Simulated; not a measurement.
Unnamed-code input

```yaml
crystal:
  lattice:
    - [0.0, 3.6469976225, 3.6469976225]
    - [3.6469976225, 0.0, 3.6469976225]
    - [3.6469976225, 3.6469976225, 0.0]
  atoms:
    - { symbol: Bi, position: [0.125, 0.125, 0.125] }
    - { symbol: Bi, position: [0.875, 0.875, 0.875] }
hamiltonian:
  xc: hse06
  pseudopotentials:
    kind: paw
    paw:
      Bi: "pseudopotentials/Bi.paw"
basis:
  ecutwfc: 420
  fft_grid_basis: typed
kpoints:
  mp_grid: { grid: [4, 4, 4], shift: [0, 0, 0] }
magnetization:
  spin_polarized: false
scf:
  occupations: { method: fermi_dirac, width: 0.1 }
```

Output

```
Engine: dft, aarch64-unknown-linux-gnu
Pseudopotentials: kind: paw
Pseudopotential: Bi, paw, valence charge 15, recommended cutoff 420 eV (normal) 
Functional definition: HSE06
  parameter a = 0.25
  parameter omega = 0.11/bohr
  exchange = pbe_x - a*pbe_x_sr(omega) + a*exact_x_sr(omega)
  correlation = pbe_c
Crystal: 2 atoms, lattice volume = 97.014 Å³
Basis set: ecut = 420 eV, 1917 PW (Γ)
Bands: 19, of which v1, the nominal top of the filled ones, is band 15 counted from 1 (14 counted from 0)
Symmetry: 48 space group operations
Space group: Fd-3m (ITA 227), of the structure as read, at distance tolerance 4.6e-5 Å
k-points: 8 of 64
Non-local potential: Bi, projectors of the file, l = 0: 2, l = 1: 2, l = 2: 2, l = 3: 2
PAW form: soft (Blöchl's): semilocal exchange-correlation on the pseudo side does not see the compensation charge
PAW frozen core: Bi, regenerated for the run's functional, and the local potential with it (the file was generated under x = pbe(κ = 0.804, μ = 0.2195149727645171), c = pbe(β = 0.06672455060314922))
PAW one-centre angular grid: Bi, 590 points (default); XC on 64 Gauss nodes
Initial density: superposition of atomic densities (neutral atoms: chi_scale 0, normalization atom), corrected by the library's trained network
Initial wavefunctions: pseudopotential atomic-orbital guess
Functional: x = pbe(κ = 0.804, μ = 0.2195149727645171), c = pbe(β = 0.06672455060314922), warm-up for x = pbe(κ = 0.804, μ = 0.2195149727645171) + 0.25 (exact − pbe) at short range (hse, ω = 0.20786987370883472 Å⁻¹), c = pbe(β = 0.06672455060314922); HSE06 as pw.x's `hse` composes it (authors' and Libxc's form: `xc: wpbeh`)
SCF iter   1: F=—  HF=-24792.810228 eV  |F-HF|=—  |Δ(HF+E_count)|=         —  Δρ=9.97e-4  dr2=5.50e-4  ethr=1.77e-3  ⟨swp⟩=10.1  Hψ=632  notcnv=0
SCF iter   2: F=—  HF=-24792.812733 eV  |F-HF|=—  |Δ(HF+E_count)|=   2.51e-3  Δρ=4.72e-4  dr2=1.16e-4  ethr=1.83e-6  ⟨swp⟩=4.6  Hψ=563  notcnv=0
iter 3 solved again at ethr=8.72e-9 eV; its pass at ethr=3.86e-7 eV (dr2=2.62e-6 eV) is discarded
SCF iter   3: F=—  HF=-24792.813243 eV  |F-HF|=—  |Δ(HF+E_count)|=   5.10e-4  Δρ=5.32e-5  dr2=2.42e-6  ethr=8.72e-9  ⟨swp⟩=3.9  Hψ=744  notcnv=0
SCF iter   4: F=—  HF=-24792.813256 eV  |F-HF|=—  |Δ(HF+E_count)|=   1.32e-5  Δρ=1.52e-5  dr2=2.92e-7  ethr=8.07e-9  ⟨swp⟩=4.1  Hψ=414  notcnv=0
SCF iter   5: F=—  HF=-24792.813257 eV  |F-HF|=—  |Δ(HF+E_count)|=   8.27e-7  Δρ=1.95e-6  dr2=2.49e-9  ethr=9.73e-10  ⟨swp⟩=4.4  Hψ=380  notcnv=0
SCF iter   6: F=-24792.813257 eV  HF=-24792.813257 eV  |F-HF|=3.13e-10  |Δ(HF+E_count)|=   9.22e-9  Δρ=4.56e-7  dr2=1.76e-10  ethr=8.31e-12  ⟨swp⟩=4.9  Hψ=442  notcnv=0
SCF 1 converged in 6 iterations: F = -24792.813257 eV  dr2 = 1.76e-10
Initial density: handed on by an earlier stage of this run
Initial wavefunctions: those handed on with the density
Functional: x = pbe(κ = 0.804, μ = 0.2195149727645171) + 0.25 (exact − pbe) at short range (hse, ω = 0.20786987370883472 Å⁻¹), c = pbe(β = 0.06672455060314922); HSE06 as pw.x's `hse` composes it (authors' and Libxc's form: `xc: wpbeh`)
Exchange kernel: α = 0.2500, screened, ω = 0.2079 Å⁻¹, Wigner–Seitz truncation, v(0) = 1044.8649 eV·Å³, q-mesh 4×4×4, nearest image of the exchange supercell L = 20.63 Å, pair-density grid 20×20×20, without the augmentation charges, whose exchange is taken in its separable form by FFT convolution over the k-point mesh (sized by the pseudopotential files, 30×30×30 at the most), smooth part of the exact exchange by density-matrix convolution
Frozen-core exchange: fock
iter 1 solved again at ethr=1.73e-5 eV; its pass at ethr=1.00e-1 eV (dr2=5.18e-3 eV) is discarded
SCF iter   1: F=—  HF=-24800.199235 eV  |F-HF|=—  |Δ(HF+E_count)|=         —  Δρ=3.44e-3  dr2=6.29e-3  ethr=1.73e-5  ⟨swp⟩=5.0  Hψ=889  notcnv=0
SCF iter   2: F=—  HF=-24800.197637 eV  |F-HF|=—  |Δ(HF+E_count)|=   1.60e-3  Δρ=1.15e-3  dr2=8.83e-4  ethr=1.73e-5  ⟨swp⟩=3.0  Hψ=371  notcnv=0
SCF iter   3: F=—  HF=-24800.201568 eV  |F-HF|=—  |Δ(HF+E_count)|=   3.93e-3  Δρ=6.25e-4  dr2=1.87e-4  ethr=2.05e-6  ⟨swp⟩=4.0  Hψ=441  notcnv=0
SCF iter   4: F=—  HF=-24800.201554 eV  |F-HF|=—  |Δ(HF+E_count)|=   1.37e-5  Δρ=1.06e-4  dr2=9.60e-6  ethr=6.02e-7  ⟨swp⟩=3.0  Hψ=290  notcnv=0
SCF iter   5: F=-24800.201604 eV  HF=-24800.201604 eV  |F-HF|=4.81e-8  |Δ(HF+E_count)|=   4.96e-5  Δρ=3.94e-5  dr2=9.05e-7  ethr=1.78e-8  ⟨swp⟩=4.1  Hψ=505  notcnv=0  defer=1
SCF 2 stopped early in 5 iterations: F = -24800.201604 eV  dr2 = 9.05e-7
hybrid outer 1: dexx = +4.312e-3 eV, tail = 1.57e-5 eV
Exchange kernel: α = 0.2500, screened, ω = 0.2079 Å⁻¹, Wigner–Seitz truncation, v(0) = 1044.8649 eV·Å³, q-mesh 4×4×4, nearest image of the exchange supercell L = 20.63 Å, pair-density grid 20×20×20, without the augmentation charges, whose exchange is taken in its separable form by FFT convolution over the k-point mesh (sized by the pseudopotential files, 30×30×30 at the most), smooth part of the exact exchange by density-matrix convolution
Frozen-core exchange: fock
SCF iter   1: F=—  HF=-24800.201486 eV  |F-HF|=—  |Δ(HF+E_count)|=         —  Δρ=1.26e-5  dr2=1.82e-7  ethr=2.61e-7  ⟨swp⟩=4.6  Hψ=346  notcnv=0
SCF iter   2: F=-24800.201486 eV  HF=-24800.201486 eV  |F-HF|=1.94e-9  |Δ(HF+E_count)|=   4.21e-7  Δρ=1.02e-5  dr2=8.01e-8  ethr=5.57e-10  ⟨swp⟩=4.2  Hψ=467  notcnv=0
SCF 3 converged in 2 iterations: F = -24800.201486 eV  dr2 = 8.01e-8
hybrid outer 2: dexx = +1.407e-7 eV, tail = 1.69e-7 eV, Δε = 1.11e-3 eV (about 1.60e-4 eV left of the loop's levels)
hybrid SCF converged: 2 outer / 7 inner (+6 warm-up), last move |dexx| = 1.41e-7 eV, tail = 1.69e-7 eV
Stability not checked: this state was not tested for a lower state beside it, because the functional holds exact exchange (a hybrid, or Hartree-Fock), whose exchange loop this test does not read (fock_operator; see scf.lower_state_search)
Free energy (F): -24800.201487 eV
Frozen-core exchange: fock
Harris-Foulkes:  -24800.201487 eV  (|F-HF|=1.94e-9)
Internal energy: -24800.185674 eV  (E = F + TS)
E sigma→0 (E₀):  -24800.193580 eV
Entropy (-TS):   -0.015813 eV (-7.906 meV/atom)
Fermi energy:    5.832774 eV
--- Per-component energies (eV) ---
  E_band       = -381.692820
  E_kinetic    = 600.312921
  E_local      = -3796.272982  (includes V_loc(G=0)·N_el)
  E_nonlocal   = 1121.518177
  E_hartree    = 1302.612192
  E_xc         = -241.315561
  E_vxc        = -228.071942  (∫ρ·V_xc dr)
  E_exx        = -69.455104  (= α·E_x^exact, valence–valence)
  E_paw        = -21325.125168  (= ΣΔE_a)
  E_vpaw       = -545.492541  (= ΣTr[D̂ρ^β])
  E_aug_tail   = -0.000871  (compensation charges beyond the density's cutoff)
  E_ewald      = -2392.762181
  E_core_change = 0.302903  (= ΣΔE_core)
  E_smearing   = -0.015813  (= −TS)
  E_closure    = -0.000000  (closes the sum)
  Σ components = -24800.201487   (vs F -24800.201487, Δ=0.00e0)
--- Band table (eV; the first three rows and the last of 8) ---
  k-point 0: bands = ["-19.1237", "-19.1237", "-19.1237", "-19.0800", "-19.0800", "-18.9103", "-18.9103", "-18.9029", "-18.9029", "-18.9029", "-7.8547", "-2.6399", "4.2614", "4.2614", "4.2614", "6.8918", "6.8918"]
  k-point 1: bands = ["-19.1371", "-19.1371", "-19.1146", "-19.0591", "-19.0591", "-18.9360", "-18.9360", "-18.9138", "-18.8823", "-18.8823", "-7.4605", "-3.5322", "3.7103", "3.7671", "3.7671", "7.5898", "7.5898"]
  k-point 2: bands = ["-19.1442", "-19.1442", "-19.1047", "-19.0458", "-19.0458", "-18.9473", "-18.9473", "-18.9255", "-18.8750", "-18.8750", "-6.8540", "-4.5670", "3.2155", "3.4189", "3.4189", "8.0031", "8.0031"]
  k-point 7: bands = ["-19.1619", "-19.1619", "-19.0362", "-19.0362", "-18.9979", "-18.9979", "-18.9754", "-18.9754", "-18.8551", "-18.8551", "-5.7895", "-5.7895", "2.2341", "2.2341", "6.5180", "6.5180", "9.0153"]
  guard bands above this table: 2 of the run's 19 bands. The solve was not asked for them (output.publish_guard_bands: true or output.eigenvalues: true publishes all)
```

Command:

```sh
dft run input.yaml --threads 4 --pin off --max-ram 8192MiB --backend cpu --events-out ev --progress --plain --runs-dir out
```

On 4 threads of Arm Neoverse V1 (shared host) this took about 5.2 s of wall time and 16 s of CPU time, with 1.1 GiB at the peak.
